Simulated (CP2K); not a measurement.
# ZrAs (P6mm) in CP2K: a series of runs, part 3 of 3

CP2K 2026.2. Earlier steps stand in the parts before.

### 6 Projected density of states, LDA+U

zras_pdos.inp

```
&GLOBAL
  PROJECT zras_pdos
  RUN_TYPE ENERGY_FORCE
  PRINT_LEVEL LOW
&END GLOBAL
&FORCE_EVAL
  METHOD QS
  STRESS_TENSOR ANALYTICAL
  &DFT
    BASIS_SET_FILE_NAME BASIS_MOLOPT
    POTENTIAL_FILE_NAME GTH_POTENTIALS
    PLUS_U_METHOD MULLIKEN
    &MGRID
      CUTOFF 450
      REL_CUTOFF 60
      NGRIDS 5
    &END MGRID
    &QS
      METHOD GPW
      EPS_DEFAULT 1.0E-10
    &END QS
    &KPOINTS
      SCHEME MONKHORST-PACK 8 8 4
      GAMMA_CENTERED T
      SYMMETRY T
      SYMMETRY_BACKEND SPGLIB
    &END KPOINTS
    &SCF
      SCF_GUESS ATOMIC
      EPS_SCF 1.0E-6
      MAX_SCF 100
      ADDED_MOS 13
      CHOLESKY OFF
      EPS_EIGVAL 1.0E-7
      &DIAGONALIZATION ON
        ALGORITHM STANDARD
      &END DIAGONALIZATION
      &MIXING ON
        METHOD BROYDEN_MIXING
        ALPHA 0.4
        BETA 1.5
        NBUFFER 8
      &END MIXING
      &SMEAR ON
        METHOD FERMI_DIRAC
        ELECTRONIC_TEMPERATURE [K] 580.226
      &END SMEAR
    &END SCF
    &XC
      &XC_FUNCTIONAL
        &LDA_X
        &END LDA_X
        &LDA_C_PW
        &END LDA_C_PW
      &END XC_FUNCTIONAL
    &END XC
    &PRINT
      &KPOINTS ON
      &END KPOINTS
      &MULLIKEN ON
      &END MULLIKEN
      &MO ON
        ENERGIES T
        OCCUPATION_NUMBERS T
        &EACH
          QS_SCF 0
        &END EACH
        ADD_LAST NUMERIC
      &END MO
      &DOS ON
        &PDOS
          COMPONENTS T
        &END PDOS
        &CURVE
          ENERGY_UNIT EV
          ENERGY_ZERO ABSOLUTE
          &BROADEN
            TYPE LORENTZIAN
            WIDTH [eV] 0.1
          &END BROADEN
        &END CURVE
        DELTA_E 0.001837
      &END DOS
    &END PRINT
  &END DFT
  &SUBSYS
    &CELL
      A 2.9485508000 0.0000000000 0.0000000000
      B -1.4742754000 2.5535199000 0.0000000000
      C 0.0000000000 0.0000000000 5.8100822700
      PERIODIC XYZ
    &END CELL
    &COORD
      Zr  0.0000000000 0.0000000000 2.2579658234
      As  0.0000000000 0.0000000000 5.7292327093
    &END COORD
    &KIND Zr
      BASIS_SET DZVP-MOLOPT-SR-GTH-q12
      POTENTIAL GTH-PADE-q12
      &DFT_PLUS_U
        L 2
        U_MINUS_J [eV] 8.0
      &END DFT_PLUS_U
    &END KIND
    &KIND As
      BASIS_SET DZVP-MOLOPT-SR-GTH-q5
      POTENTIAL GTH-PADE-q5
    &END KIND
    &PRINT
      &ATOMIC_COORDINATES ON
      &END ATOMIC_COORDINATES
      &CELL ON
      &END CELL
    &END PRINT
  &END SUBSYS
  &PRINT
    &FORCES ON
    &END FORCES
    &STRESS_TENSOR ON
    &END STRESS_TENSOR
  &END PRINT
&END FORCE_EVAL
```

Potentials or basis: GTH_POTENTIALS Zr GTH-PADE-q12, As GTH-PADE-q5; DZVP-MOLOPT-SR-GTH basis.

Started as:

```
> OMP_NUM_THREADS=1 cp2k.psmp -i zras_pdos.inp -o zras_pdos.out
```

zras_pdos.out:

```text

 CP2K| version string:                                       CP2K version 2026.2
 CP2K| Input file name                                             zras_pdos.inp

 GLOBAL| Force Environment number                                              1
 GLOBAL| Basis set file name                                        BASIS_MOLOPT
 GLOBAL| Potential file name                                      GTH_POTENTIALS
 GLOBAL| MM Potential file name                                     MM_POTENTIAL
 GLOBAL| Coordinate file name                                      __STD_INPUT__
 GLOBAL| Method name                                                        CP2K
 GLOBAL| Project name                                                  zras_pdos
 GLOBAL| Run type                                                   ENERGY_FORCE
 GLOBAL| FFT library                                                       FFTW3
[... 6 lines left out ...]
 GLOBAL| Total number of message passing processes                             1
 GLOBAL| Number of threads for this process                                    1
 GLOBAL| CPU model name                          AMD EPYC 9R45 96-Core Processor

 CELL| Volume [angstrom^3]:                                            43.745173
 CELL| Vector a [angstrom]:       2.949     0.000     0.000   |a| =     2.948551
 CELL| Vector b [angstrom]:      -1.474     2.554     0.000   |b| =     2.948551
 CELL| Vector c [angstrom]:       0.000     0.000     5.810   |c| =     5.810082
 CELL| Angle (b,c), alpha [degree]:                                    90.000000
 CELL| Angle (a,c), beta  [degree]:                                    90.000000
 CELL| Angle (a,b), gamma [degree]:                                   120.000000
 CELL| Numerically orthorhombic:                                              NO
 CELL| Periodicity                                                           XYZ

 CELL_REF| Volume [angstrom^3]:                                        43.745173
 CELL_REF| Vector a [angstrom     2.949     0.000     0.000   |a| =     2.948551
 CELL_REF| Vector b [angstrom    -1.474     2.554     0.000   |b| =     2.948551
 CELL_REF| Vector c [angstrom     0.000     0.000     5.810   |c| =     5.810082
 CELL_REF| Angle (b,c), alpha [degree]:                                90.000000
 CELL_REF| Angle (a,c), beta  [degree]:                                90.000000
 CELL_REF| Angle (a,b), gamma [degree]:                               120.000000
 CELL_REF| Numerically orthorhombic:                                          NO
 CELL_REF| Periodicity                                                       XYZ
[... 10 lines left out ...]

  Total number of            - Atomic kinds:                                   2
                             - Atoms:                                          2
                             - Shell sets:                                     2
[... 127 lines left out ...]
  Electronic entropic energy:                                  -0.00067665096392
  Fermi energy:                                                 0.34522399187899

  DFT+U energy:                                                 0.17097376946122

  Total energy:                                               -53.29189893096753
  Total energy (extrapolated to T->0):                        -53.29156060548558

 MO| EIGENVALUES AND OCCUPATION NUMBERS FOR K POINT 1
 MO|
 MO|  Index      Eigenvalue [a.u.]        Eigenvalue [eV]             Occupation
 MO|      1              -1.553077             -42.261368               2.000000
 MO|      2              -0.751458             -20.448213               2.000000
 MO|      3              -0.736830             -20.050151               2.000000
 MO|      4              -0.733679             -19.964430               2.000000
 MO|      5               0.005481               0.149155               2.000000
 MO|      6               0.165264               4.497049               2.000000
[... 378 lines left out ...]
 MO|     21               0.972691              26.468274               0.000000
 MO|     22               1.026635              27.936156               0.000000
 MO| Sum:                                                              19.706232
 MO| E(Fermi):            0.345224 a.u.          9.394023 eV

 [... the levels of further k-points ...]

   Calculate DOS at iteration step                                   0
   Using a  8  8  4 MONKHORST-PACK grid

   Calculate DOS at iteration step                                   0
   Using a  8  8  4 MONKHORST-PACK grid

   Calculate k-point PDOS at iteration step                          0

 *** WARNING in qs_pdos.F:1187 :: State-resolved k-point PDOS output is ***
 *** not implemented yet                                                ***

 !-----------------------------------------------------------------------------!
                     Mulliken Population Analysis

 #  Atom  Element  Kind  Atomic population                           Net charge
       1     Zr       1         11.728032                              0.271968
       2     As       2          5.271968                             -0.271968
 # Total charge                             17.000000                 -0.000000

 !-----------------------------------------------------------------------------!

 ENERGY| Total FORCE_EVAL ( QS ) energy [hartree]            -53.291899645608311

 FORCES| Atomic forces [hartree/bohr]
 FORCES|   Atom     x               y               z               |f|
 FORCES|      1  1.87704481E-15 -8.26941071E-15  7.86164079E-02   7.86164079E-02
 FORCES|      2  1.65981861E-15  1.02418076E-15 -7.86212817E-02   7.86212817E-02
 FORCES| Sum     3.53686342E-15 -7.24522995E-15 -4.87375889E-06
 FORCES| Total atomic force                                       4.87375889E-06

 STRESS| Analytical stress tensor [bar]
 STRESS|                        x                   y                   z
 STRESS|      x        1.96838010651E+05   8.79087062873E+02   3.60147049811E-10
 STRESS|      y        8.79087062873E+02   1.93963911940E+05  -2.02707974769E-10
 STRESS|      z        3.60147049811E-10  -2.02707974769E-10   1.81783443253E+05
 STRESS| 1/3 Trace                                             1.90861788615E+05
 STRESS| Determinant                                           6.94025513960E+15

 STRESS| Eigenvectors and eigenvalues of the analytical stress tensor [bar]
 STRESS|                        1                   2                   3
 STRESS| Eigenvalues   1.81783443253E+05   1.93716353058E+05   1.97085569533E+05
 STRESS|      x          -0.000000000000     -0.271065844916      0.962560807284
 STRESS|      y           0.000000000000      0.962560807284      0.271065844916
 STRESS|      z           1.000000000000     -0.000000000000      0.000000000000
```

It took 35 s on 1 thread of AMD EPYC 9R45 (Zen 5), shared host; peak memory 0.32 GiB.

Results:

- Free energy: -1450.1463 eV
- Largest force: 4.043 eV/Å
- Band gap on the k mesh: none (metal or under the smearing width)
- Mulliken charges: Zr +0.27; As -0.27 e

Forces on the atoms (eV/Å):
```
Zr   0.000  0.000  4.043
As   0.000  0.000 -4.043
```

States per cell in windows of 0.5 eV (zero at the Fermi level; states under -8 eV left out):
```
from (eV)  total
     -8.0   0.00
     -7.5   0.01
     -7.0   0.01
     -6.5   0.04
     -6.0   0.16
     -5.5   0.49
     -5.0   0.35
     -4.5   0.48
     -4.0   0.33
     -3.5   0.70
     -3.0   0.93
     -2.5   0.91
     -2.0   0.71
     -1.5   0.38
     -1.0   0.29
     -0.5   1.20
      0.0   1.09
      0.5   0.64
      1.0   0.79
      1.5   1.35
      2.0   0.67
      2.5   0.44
      3.0   0.56
      3.5   0.50
      4.0   0.43
      4.5   0.64
      5.0   0.81
      5.5   0.85
      6.0   0.45
      6.5   0.64
      7.0   0.32
      7.5   0.30
```

Caveat: Mulliken charges move with the basis; this program's U acts on Mulliken populations of all basis functions of the shell, so it isn't the U of plane-wave codes; energies scatter by some meV and the pressure isn't listed; the basis of atomic orbitals isn't converged, which shifts pressures, moduli and gaps; U without spin polarisation on a metal has little footing; the U is typed as a test and isn't derived for this compound; forces of over 1 eV/Å show positions far from the minimum, so gaps and moduli don't describe the material at rest.

### 7 Summary

| level | U | PLUS_U_METHOD | gap on the mesh (eV) | largest force (eV/Å) |
| --- | --- | --- | --- | --- |
| LDA | - | - | none | 4.54 |
| LDA+U | Zr d U = 2.0 eV | MULLIKEN | none | 4.42 |
| LDA+U | Zr d U = 4.0 eV | MULLIKEN | none | 4.29 |
| LDA+U | Zr d U = 6.0 eV | MULLIKEN | none | 4.10 |
| LDA+U | Zr d U = 8.0 eV | MULLIKEN | none | 4.04 |

Alike in all rows: task projected density of states; potentials or basis GTH_POTENTIALS Zr GTH-PADE-q12, As GTH-PADE-q5; DZVP-MOLOPT-SR-GTH basis; no spin polarisation; cell as given; k mesh 8 × 8 × 4; smearing fermi-dirac 0.05 eV.

Caveats: the basis of atomic orbitals isn't converged, which shifts pressures, moduli and gaps; forces of over 1 eV/Å show positions far from the minimum, so gaps and moduli don't describe the material at rest; this program's U acts on Mulliken populations of all basis functions of the shell, so it isn't the U of plane-wave codes (some runs); energies scatter by some meV and the pressure isn't listed (some runs); U without spin polarisation on a metal has little footing (some runs); the U is typed as a test and isn't derived for this compound (some runs).

Absolute energies hang on the potentials; compare differences alone.
